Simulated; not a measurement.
Computed with an electronic-structure code (plane waves, PAW, 420 eV cutoff): HSE06, scalar-relativistic, no spin polarisation, Γ-centred 8×8×8 mesh, 0.05 eV Gaussian smearing. The datasets are the program's generated set soft_2.

A crystal of composition XN, relaxed at this level of theory, gives this pattern between 10° and 80°.

Cu Kα1 powder pattern (kinematic, no thermal factors).
2θ (°) (relative intensity): 32.57 (100), 37.79 (69), 54.51 (48), 64.96 (45), 68.24 (16)

Task: Which lattice and cell does the pattern come from?

Result: Cubic, space group Fm-3m (No. 225), a = 4.757 Å, b = 4.757 Å, c = 4.757 Å, α = 90.00°, β = 90.00°, γ = 90.00°. The line positions fix the lattice at most, not the space group, and lines under 1 % of the strongest aren't listed; this is the group of the computed cell.

A compound XN has these computed properties.

- Band gap: 0.89 eV
- Smallest direct gap: 1.63 eV
- f electrons (orthogonalised atomic orbitals): X 13.99
- Bulk modulus (Birch–Murnaghan): 185 GPa
- Pressure derivative B0′: 4.4

Sites: X on 4b, N on 4a.

Task: Which element is X?
A. Hf
B. Lu
C. Yb
D. Tm

Result: B. X is Lu, so the compound is LuN.

The start was a prototype's sites filled with these elements; the Crystallography Open Database holds the compound in this structure.

No spin–orbit coupling, a notable omission for heavy elements. Pressures of hybrids are less tightly converged.

Timing: 5 of the runs behind this (HSE06 single point; inputs of 2 atoms) needed 24 s to 2.3 min of wall time each (median 24 s), on 4 threads of Arm Neoverse V1. Launch command: `dft run input.yaml --threads 4 --pin off --max-ram 8192MiB --backend cpu --events-out ev --progress --plain --runs-dir out`. The hosts were shared, so the times are rough. The program was a development build.
